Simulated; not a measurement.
# CrF2 (P-3m1): relaxation of cell and atoms with revPBE+D3(BJ)

Aim: the relaxation of cell and atoms of CrF2 with revPBE+D3(BJ).

Program: an electronic-structure code. These are calculated values, not measurements. Logs are shortened: lines on timing, memory, paths and dates and some standing lists are left out, and cuts for length are marked.

### 1 Starting point

It takes space group P-3m1 (No. 164, trigonal). Conventional cell: a = 3.036 Å, b = 3.036 Å, c = 4.898 Å, α = 90.00°, β = 90.00°, γ = 120.00°. Cr (site symmetry -3m) has 6 F at 2.14 Å as nearest neighbours. F (site symmetry 3m) has 3 Cr at 2.14 Å as nearest neighbours.

Measurements of this composition are mostly on another form, of space group No. 14.

### 2 Relaxation of cell and atoms, revPBE+D3(BJ), collinear spin, ferromagnetic start

The input, input.yaml:

```yaml
crystal:
  lattice:
    - [3.03648264, 0.0, 0.0]
    - [-1.51824132, 2.62967111, 0.0]
    - [0.0, 0.0, 4.89847671]
  atoms:
    - { symbol: Cr, position: [0.0, 0.0, 0.0], spin: 3.0 }
    - { symbol: F, position: [0.3333333333, 0.6666666667, 0.252] }
    - { symbol: F, position: [0.6666666667, 0.3333333333, 0.748] }
hamiltonian:
  xc: revpbe
  pseudopotentials: { kind: paw }
  dispersion: d3bj
magnetization:
  spin_polarized: true
kpoints:
  mp_grid: { grid: [7, 7, 5] }
scf:
  occupations: { method: fermi_dirac, width: 0.05 }
output:
  forces: true
  stress: true
  eigenvalues: true
relax:
  f_tol: 0.01
  max_steps: 40
  cell: { stress_tol: 0.05 }
```

Potentials or basis: built-in PAW.

Started as:

```bash
dft run input.yaml --threads 2 --pin off --max-ram 5632MiB --backend cpu --events-out ev --progress --plain --runs-dir out
```

Log:

```text
Warning: RAYON_NUM_THREADS=2 ignored (pool sized by the plan → 2); use --threads N
Engine: dft, aarch64-unknown-linux-gnu
Pseudopotentials: kind: paw
Pseudopotential: Cr, paw, valence charge 14, recommended cutoff 420 eV (normal), Cr.paw
Pseudopotential: F, paw, valence charge 7, recommended cutoff 420 eV (normal), F.paw
Functional definition: revPBE
  parameter kappa = 1.245
  parameter beta = 0.06672455060314922
  exchange = pbe_x(kappa = kappa, mu = beta*pi^2/3)
  correlation = pbe_c(beta = beta)
Crystal: 3 atoms, lattice volume = 39.114 Å³
Basis set: ecut = 420 eV, 761 PW (Γ), exchange–correlation on 48×48×72 points (8 copies of the dense FFT grid, shifted against one another)
Bands: 20, of which v1, the nominal top of the filled ones, is band 14 counted from 1 (13 counted from 0)
Symmetry: 12 space group operations
Space group: P-3m1 (ITA 164), of the structure as read, at distance tolerance 3.4e-5 Å
Magnetic group: BNS 164.85 (UNI 1315), of the structure as read, at distance tolerance 3.4e-5 Å
k-points: 32 of 245
Non-local potential: Cr, projectors of the file, l = 0: 3, l = 1: 2, l = 2: 3, l = 3: 1
Non-local potential: F, projectors of the file, l = 0: 2, l = 1: 2, l = 2: 1
PAW form: soft (Blöchl's): semilocal exchange-correlation on the pseudo side does not see the compensation charge
PAW frozen core: Cr, regenerated for the run's functional, and the local potential with it (the file was generated under x = pbe(κ = 0.804, μ = 0.2195149727645171), c = pbe(β = 0.06672455060314922))
PAW frozen core: F, regenerated for the run's functional, and the local potential with it (the file was generated under x = pbe(κ = 0.804, μ = 0.2195149727645171), c = pbe(β = 0.06672455060314922))
PAW one-centre angular grid: Cr, 590 points (default); XC on 64 Gauss nodes
PAW one-centre angular grid: F, 110 points (default); XC on 64 Gauss nodes
Initial density: superposition of atomic densities (chi_scale 0.1, normalization cell, long waves kept (reshape's long-wave potential 0.43 eV rms))
Starting moments: Σ|m| = 3 μB on 1 of 3 sites
Initial wavefunctions: pseudopotential atomic-orbital guess
Functional: x = revpbe(κ = 1.245, μ = 0.2195149727645171), c = pbe(β = 0.06672455060314922)
SCF iter   1: F=—  HF=-5006.165547 eV  |F-HF|=—  |Δ(HF+E_count)|=         —  Δρ=1.72e-1 (↑1.72e-1 ↓1.19e-1)  dr2=3.47e1  dr2_m=5.78e-1  M=3.020 μB ∫|m|=3.088 μB  β_m=0.30  ethr=3.10e-3  ⟨swp⟩=5.7  Hψ=5341  notcnv=0
Mixer restart at iter 1: flushing history
preconditioner: auto → Kerker (q_TF=auto, 2.580 Å⁻¹)  [metal: Δε(μ)=0.003 eV  Ē_g=11.956 eV  σ=0.050 eV  W_gap=0.02  n_scr=10 (ndim 8)  ℏωp=26.6 eV  f_vac=0.115  D(μ)=5.99/eV (n_scr^D=98)]
spin=Collinear: Kerker preconditioning applied to the charge; magnetization (m = ρ↑ − ρ↓) channel mixes plain (no charge-response kernel on spin).
SCF iter   2: F=—  HF=-5001.679471 eV  |F-HF|=—  |Δ(HF+E_count)|=    4.49e0  Δρ=6.36e-2 (↑6.36e-2 ↓2.64e-2)  dr2=3.46e0  dr2_m=4.54e-1  M=3.440 μB ∫|m|=3.441 μB  β_m=0.34  ethr=3.10e-3  ⟨swp⟩=3.1  Hψ=3311  notcnv=0  defer=27
SCF iter   3: F=—  HF=-5001.292478 eV  |F-HF|=—  |Δ(HF+E_count)|=   3.87e-1  Δρ=4.21e-2 (↑4.21e-2 ↓2.69e-2)  dr2=1.10e0  dr2_m=3.42e-1  M=3.734 μB ∫|m|=3.734 μB  β_m=0.42  ethr=3.10e-3  ⟨swp⟩=2.2  Hψ=2145  notcnv=0  defer=25
SCF iter   4: F=—  HF=-5001.555394 eV  |F-HF|=—  |Δ(HF+E_count)|=   2.63e-1  Δρ=1.41e-2 (↑9.10e-3 ↓1.41e-2)  dr2=2.37e-1  dr2_m=1.50e-2  M=4.000 μB ∫|m|=4.002 μB  β_m=0.58  ethr=3.10e-3  ⟨swp⟩=2.9  Hψ=2842  notcnv=0  defer=39
SCF iter   5: F=—  HF=-5001.572571 eV  |F-HF|=—  |Δ(HF+E_count)|=         —  Δρ=5.74e-3 (↑5.74e-3 ↓4.80e-3)  dr2=7.01e-2  dr2_m=2.86e-3  M=4.000 μB ∫|m|=4.005 μB  β_m=0.58  ethr=8.47e-4  ⟨swp⟩=2.9  Hψ=2388  notcnv=0  defer=42
Mixer restart at iter 5: flushing history
SCF iter   6: F=—  HF=-5001.575126 eV  |F-HF|=—  |Δ(HF+E_count)|=   2.55e-3  Δρ=3.22e-3 (↑3.22e-3 ↓3.05e-3)  dr2=4.22e-2  dr2_m=4.93e-4  M=4.000 μB ∫|m|=4.005 μB  β_m=0.79  ethr=2.50e-4  ⟨swp⟩=2.0  Hψ=1590  notcnv=0  defer=42
SCF iter   7: F=—  HF=-5001.580369 eV  |F-HF|=—  |Δ(HF+E_count)|=   5.24e-3  Δρ=2.25e-3 (↑2.25e-3 ↓1.88e-3)  dr2=1.41e-2  dr2_m=5.41e-5  M=4.000 μB ∫|m|=4.004 μB  β_m=0.79  ethr=1.51e-4  ⟨swp⟩=2.5  Hψ=2004  notcnv=0  defer=44
SCF iter   8: F=—  HF=-5001.582161 eV  |F-HF|=—  |Δ(HF+E_count)|=   1.79e-3  Δρ=1.05e-3 (↑9.89e-4 ↓1.05e-3)  dr2=3.43e-3  dr2_m=4.81e-5  M=4.000 μB ∫|m|=4.004 μB  β_m=0.85  ethr=5.03e-5  ⟨swp⟩=2.1  Hψ=2179  notcnv=0  defer=45
SCF iter   9: F=—  HF=-5001.582395 eV  |F-HF|=—  |Δ(HF+E_count)|=   2.34e-4  Δρ=5.62e-4 (↑5.62e-4 ↓3.00e-4)  dr2=1.11e-4  dr2_m=1.47e-5  M=4.000 μB ∫|m|=4.004 μB  β_m=0.92  ethr=1.23e-5  ⟨swp⟩=2.1  Hψ=2146  notcnv=0  defer=45
SCF iter  10: F=—  HF=-5001.582502 eV  |F-HF|=—  |Δ(HF+E_count)|=   1.07e-4  Δρ=2.39e-4 (↑2.39e-4 ↓1.16e-4)  dr2=2.52e-5  dr2_m=3.75e-6  M=4.000 μB ∫|m|=4.004 μB  β_m=0.90  ethr=3.98e-7  ⟨swp⟩=2.0  Hψ=1931  notcnv=0  defer=45
SCF iter  11: F=—  HF=-5001.582486 eV  |F-HF|=—  |Δ(HF+E_count)|=   1.67e-5  Δρ=4.89e-5 (↑4.89e-5 ↓3.76e-5)  dr2=1.88e-6  dr2_m=1.77e-7  M=4.000 μB ∫|m|=4.004 μB  β_m=0.95  ethr=9.01e-8  ⟨swp⟩=2.2  Hψ=2160  notcnv=0  defer=45
SCF iter  12: F=—  HF=-5001.582490 eV  |F-HF|=—  |Δ(HF+E_count)|=   4.61e-6  Δρ=1.55e-5 (↑1.55e-5 ↓1.51e-5)  dr2=3.44e-7  dr2_m=3.65e-9  M=4.000 μB ∫|m|=4.004 μB  β_m=0.98  ethr=6.71e-9  ⟨swp⟩=2.0  Hψ=1835  notcnv=0  defer=45
[... 172 lines left out ...]
preconditioner: auto → none  [metal: Δε(μ)=0.079 eV  Ē_g=14.390 eV  σ=0.050 eV  W_gap=0.35  n_scr=8 (ndim 8)  ℏωp=26.8 eV  f_vac=0.147  D(μ)=1.54/eV (n_scr^D=20)]
SCF iter   2: F=—  HF=-5002.409241 eV  |F-HF|=—  |Δ(HF+E_count)|=   4.86e-5  Δρ=1.89e-4 (↑1.89e-4 ↓1.67e-4)  dr2=1.92e-5  dr2_m=3.40e-6  M=4.000 μB ∫|m|=4.036 μB  β_m=0.48  ethr=1.49e-7  ⟨swp⟩=2.0  Hψ=1962  notcnv=0
SCF iter   3: F=—  HF=-5002.409250 eV  |F-HF|=—  |Δ(HF+E_count)|=   8.94e-6  Δρ=1.11e-4 (↑1.11e-4 ↓5.55e-5)  dr2=2.15e-6  dr2_m=1.51e-6  M=4.000 μB ∫|m|=4.036 μB  β_m=0.49  ethr=6.86e-8  ⟨swp⟩=2.0  Hψ=1894  notcnv=0
SCF iter   4: F=—  HF=-5002.409255 eV  |F-HF|=—  |Δ(HF+E_count)|=   5.06e-6  Δρ=3.79e-5 (↑3.79e-5 ↓1.95e-5)  dr2=1.86e-7  dr2_m=2.19e-7  M=4.000 μB ∫|m|=4.036 μB  β_m=0.67  ethr=7.68e-9  ⟨swp⟩=2.2  Hψ=2003  notcnv=0
SCF iter   5: F=—  HF=-5002.409256 eV  |F-HF|=—  |Δ(HF+E_count)|=   1.48e-6  Δρ=9.56e-6 (↑9.56e-6 ↓6.36e-6)  dr2=2.73e-8  dr2_m=9.59e-9  M=4.000 μB ∫|m|=4.036 μB  β_m=0.60  ethr=6.63e-10  ⟨swp⟩=2.0  Hψ=2208  notcnv=0
SCF iter   6: F=-5002.409256 eV  HF=-5002.409256 eV  |F-HF|=5.41e-9  |Δ(HF+E_count)|=   5.23e-8  Δρ=2.65e-6 (↑2.65e-6 ↓2.24e-6)  dr2=8.58e-9  dr2_m=3.57e-10  M=4.000 μB ∫|m|=4.036 μB  ethr=9.74e-11  ⟨swp⟩=1.4  Hψ=3759  notcnv=0
SCF 14 converged in 6 iterations: F = -5002.409256 eV  dr2 = 8.58e-9
relax step  14: F+E_penalty+E_count = -5002.40925638 eV  Δ(F+E_penalty+E_count) = -4.251e-4 eV  max|allowed force component| = 1.182e-3 eV/Å  Δτ_max = 0.0000 Å  P = -0.009 GPa  Ω = 38.443 Å³  energy of the carried Pulay correction = +2.894e-4 eV  (6 SCF iters, dr2 threshold 1.31e-7 eV, accepted)
iter 1 solved again at ethr=2.82e-8 eV; its pass at ethr=3.10e-3 eV (dr2=7.90e-6 eV) is discarded
SCF iter   1: F=—  HF=-5002.408945 eV  |F-HF|=—  |Δ(HF+E_count)|=         —  Δρ=6.37e-5 (↑6.37e-5 ↓3.34e-5)  dr2=1.31e-7  dr2_m=1.06e-7  M=4.000 μB ∫|m|=4.036 μB  β_m=0.65  ethr=2.82e-8  ⟨swp⟩=3.0  Hψ=8524  notcnv=0
preconditioner: auto → none  [metal: Δε(μ)=0.079 eV  Ē_g=14.395 eV  σ=0.050 eV  W_gap=0.35  n_scr=8 (ndim 8)  ℏωp=26.8 eV  f_vac=0.148  D(μ)=1.54/eV (n_scr^D=20)]
SCF iter   2: F=—  HF=-5002.409035 eV  |F-HF|=—  |Δ(HF+E_count)|=   8.93e-5  Δρ=2.22e-5 (↑2.22e-5 ↓1.15e-5)  dr2=1.81e-8  dr2_m=1.31e-8  M=4.000 μB ∫|m|=4.036 μB  β_m=0.63  ethr=4.68e-10  ⟨swp⟩=2.0  Hψ=1861  notcnv=0
SCF iter   3: F=—  HF=-5002.409047 eV  |F-HF|=—  |Δ(HF+E_count)|=   1.26e-5  Δρ=3.30e-6 (↑3.30e-6 ↓2.12e-6)  dr2=6.27e-9  dr2_m=2.24e-10  M=4.000 μB ∫|m|=4.036 μB  β_m=0.51  ethr=6.47e-11  ⟨swp⟩=2.0  Hψ=2010  notcnv=0
SCF iter   4: F=—  HF=-5002.409047 eV  |F-HF|=—  |Δ(HF+E_count)|=   4.89e-8  Δρ=6.55e-7 (↑6.55e-7 ↓5.79e-7)  dr2=1.83e-10  dr2_m=2.17e-11  M=4.000 μB ∫|m|=4.036 μB  β_m=0.67  ethr=2.24e-11  ⟨swp⟩=2.5  Hψ=1965  notcnv=0
SCF iter   5: F=—  HF=-5002.409046 eV  |F-HF|=—  |Δ(HF+E_count)|=   6.77e-7  Δρ=1.94e-7 (↑1.94e-7 ↓1.84e-7)  dr2=2.32e-11  dr2_m=3.22e-12  M=4.000 μB ∫|m|=4.036 μB  β_m=0.70  ethr=1.00e-12  ⟨swp⟩=2.0  Hψ=2209  notcnv=0
SCF iter   6: F=-5002.409046 eV  HF=-5002.409046 eV  |F-HF|=2.36e-11  |Δ(HF+E_count)|=  1.31e-10  Δρ=1.20e-7 (↑9.59e-8 ↓1.20e-7)  dr2=1.14e-11  dr2_m=1.09e-12  M=4.000 μB ∫|m|=4.036 μB  ethr=1.00e-12  ⟨swp⟩=3.5  Hψ=4928  notcnv=0
SCF 15 converged in 6 iterations: F = -5002.409046 eV  dr2 = 1.14e-11
relax step  15: F+E_penalty+E_count = -5002.40904649 eV  Δ(F+E_penalty+E_count) = +2.099e-4 eV  max|allowed force component| = 1.177e-3 eV/Å  Δτ_max = 0.0000 Å  P = -0.013 GPa  Ω = 38.443 Å³  stress off target by 1.59e-2 GPa  SCF on the basis re-selected at this cell (its energy is not comparable with the rows above)  (6 SCF iters)
basis re-selected at this cell: Δ(F+E_penalty+E_count) = +2.099e-4 eV, ΔP = -0.003 GPa vs the last step (what re-selecting the basis moved, of the pressure what is left beyond the Pulay correction that the steps carried, after the strain that the cell walked since its last selection, with what the two solves' SCF thresholds leave and, on support functions, any second-order correction that the steps lacked; it is no measure of the basis error at this ecutwfc). This SCF's stress stands 1.59e-2 GPa from its target on what of the cell is left free (relax.cell.stress_tol is 5.00e-2 GPa) and its largest allowed force component is 1.18e-3 eV/Å (relax.f_tol is 1.00e-2 eV/Å): within both
SCF converged after 6 iterations
Magnetization: 4.0000 μB (16.0000 up, 12.0000 down)
Absolute magnetization: 4.0392 μB (∫|ρ↑−ρ↓|, with the PAW one-centre terms)
Spin contamination: 0.0152 ħ² per cell (⟨S²⟩ above its minimum at these occupations)
Per-site moments (μB) at R_I (Å): [(3.2650905393984653, 0.878068287941358), (0.0212209153912429, 0.878068287941358), (0.02122091539124327, 0.8780682879413582)]
Free energy (F): -5002.409046 eV
Harris-Foulkes:  -5002.409046 eV  (|F-HF|=2.36e-11)
Internal energy: -5002.395283 eV  (E = F + TS)
E sigma→0 (E₀):  -5002.402165 eV
Entropy (-TS):   -0.013764 eV (-4.588 meV/atom)
Fermi energy:    8.578967 eV
--- Per-component energies (eV) ---
  E_band       = -348.621429
  E_kinetic    = 754.675711
  E_local      = -3028.880765  (includes V_loc(G=0)·N_el)
  E_nonlocal   = 231.592134
  E_hartree    = 1225.328179
  E_xc         = -297.397513
  E_vxc        = -378.953949  (∫ρ·V_xc dr)
  E_paw        = -1606.955127  (= ΣΔE_a)
  E_vpaw       = -377.715473  (= ΣTr[D̂ρ^β])
  E_aug_tail   = 0.004510  (compensation charges beyond the density's cutoff)
  E_ewald      = -2279.680566
  E_disp       = -1.012101  (pairwise vdW)
  E_core_change = -0.069744  (= ΣΔE_core)
  E_smearing   = -0.013764  (= −TS)
  E_closure    = -0.000000  (closes the sum)
  Σ components = -5002.409046   (vs F -5002.409046, Δ=0.00e0)
--- Forces (eV/Å), atoms counted from 1 ---
  atom   1  Cr     0.00000000    -0.00000000     0.00000000
  atom   2  F      0.00000000    -0.00000000     0.00117682
  atom   3  F     -0.00000000     0.00000000    -0.00117682
  max |Σ_I F_I| component: 1.39e-17 eV/Å
--- Stress (GPa, compression-positive) ---
       -0.010968      -0.000000       0.000000
        0.000000      -0.010968      -0.000000
        0.000000      -0.000000      -0.015850
  P = ⅓ Tr σ = -0.0126 GPa (-0.126 kbar)
--- Band table (eV; the first three rows and the last of 64) ---
  k-point 0 ↑: bands = ["-64.9074", "-36.2534", "-36.2534", "-36.2408", "-17.1851", "-16.2182", "0.7300", "0.7300", "0.7364", "2.5538", "2.5538", "3.2533", "6.8098", "6.8098", "7.0600", "8.9827", "8.9827", "9.6348", "15.4931", "21.4222"]
  k-point 1 ↑: bands = ["-64.9074", "-36.2533", "-36.2533", "-36.2419", "-17.1279", "-16.2780", "0.7682", "0.7682", "0.8765", "2.5047", "2.5047", "2.8965", "6.7817", "6.7817", "7.2075", "9.0073", "9.0073", "10.1277", "14.7921", "21.6090"]
  k-point 2 ↑: bands = ["-64.9073", "-36.2532", "-36.2532", "-36.2438", "-17.0125", "-16.3975", "0.8347", "0.8347", "1.2453", "2.2248", "2.4216", "2.4216", "6.7359", "6.7359", "7.4168", "9.0471", "9.0471", "11.4136", "13.1561", "22.0126"]
  k-point 31 ↓: bands = ["-61.0004", "-32.4942", "-32.4740", "-32.2783", "-16.5731", "-16.5293", "0.7625", "0.8090", "1.1819", "2.0574", "2.7951", "2.9171", "10.8520", "10.9371", "10.9692", "11.2169", "11.4227", "15.9550", "18.1500", "19.0890"]
--- Relaxed structure (12 steps of the walk, 12 accepted, 3 SCFs on fresh bases) ---
  F+E_penalty+E_count = -5002.40904649 eV   max|allowed force component| = 1.177e-3 eV/Å   (the final SCF, on the basis selected at the relaxed cell)
  cell:  # Å, volume = 38.4434 Å³
    - [3.366143956891975, 5.833095719965374e-32, -1.1806886340387704e-31]
    - [-1.6830719784459875, 2.9151661794639208, -8.920485395758995e-18]
    - [-1.1116901629944431e-32, -1.6616827037213527e-17, 3.917651375238913]
  atoms:
    - { symbol: Cr, position: [-2.297241093725103e-34, -4.768127228709394e-38, 9.443607764487026e-19] }
    - { symbol: F, position: [0.33333333333333326, 0.6666666666666665, 0.22167207542216186] }
    - { symbol: F, position: [0.6666666666666666, 0.33333333333333326, 0.778327924577838] }
```

Wall time 21 s (2 threads of Arm Neoverse V2, shared host); peak memory 0.33 GiB.

What came out:

| Item | Value |
| --- | --- |
| Free energy | -5002.4090 eV |
| Relaxed volume | 12.81 Å³/atom |
| Relaxed cell | a = 3.366 Å, b = 3.366 Å, c = 3.918 Å, α = 90.00°, β = 90.00°, γ = 120.00° |
| Space group after relaxing (to 0.05 Å) | P-3m1 (No. 164) |
| Energy gained by relaxing | 275.5 meV/atom |
| Ionic steps | 15 |
| Pressure after relaxing | 0.0 GPa |
| Band gap on the k mesh | none (metal or under the smearing width) |
| Net moment | 4.00 μB per cell |
| Absolute moment | 4.04 μB per cell |
| Site moments | Cr +3.27; F +0.02 μB |

The path:
```
step  energy change (eV)  largest force (eV/Å)  volume (Å³)
   1              0.0000                0.9152        39.11
   2             -0.5670                0.5194        42.35
   3             -0.6809                0.2963        42.95
   4             -0.7315                0.0016        40.94
   5             -0.7567                0.0512        38.83
   6             -0.7616                0.0133        37.87
   7             -0.7610                0.0044        38.12
   8             -0.7609                0.0004        38.15
   9             -0.8126                0.0015        38.15
  10             -0.8222                0.0299        38.87
  11             -0.8243                0.0003        38.45
  12             -0.8240                0.0002        38.51
  13             -0.8263                0.0003        38.51
  14             -0.8268                0.0012        38.44
  15             -0.8266                0.0012        38.44
```

Final structure:
```
Cr F
1.0
     3.36614    0.00000    0.00000
    -1.68307    2.91517    0.00000
     0.00000    0.00000    3.91765
Cr F
1 2
Direct
  0.00000 0.00000 0.00000
  0.33333 0.66667 0.22167
  0.66667 0.33333 0.77833
```

Caveat: the plane-wave basis is chosen anew once the cell has moved, so the energies of steps on either side of that aren't comparable; the pressure holds a Pulay correction of +0.6 GPa for the finite cutoff; a cell with one magnetic atom can't hold antiferromagnetic order, which such compounds often take; semilocal functionals often make such compounds metallic where correlation or magnetic order opens a gap, which also shifts bond lengths; pairwise dispersion overbinds metals, which lowers pressure and volume; the PAW data sets come from PBE, with cores solved anew for the run's functional, which leaves a small shift of forces and pressure.
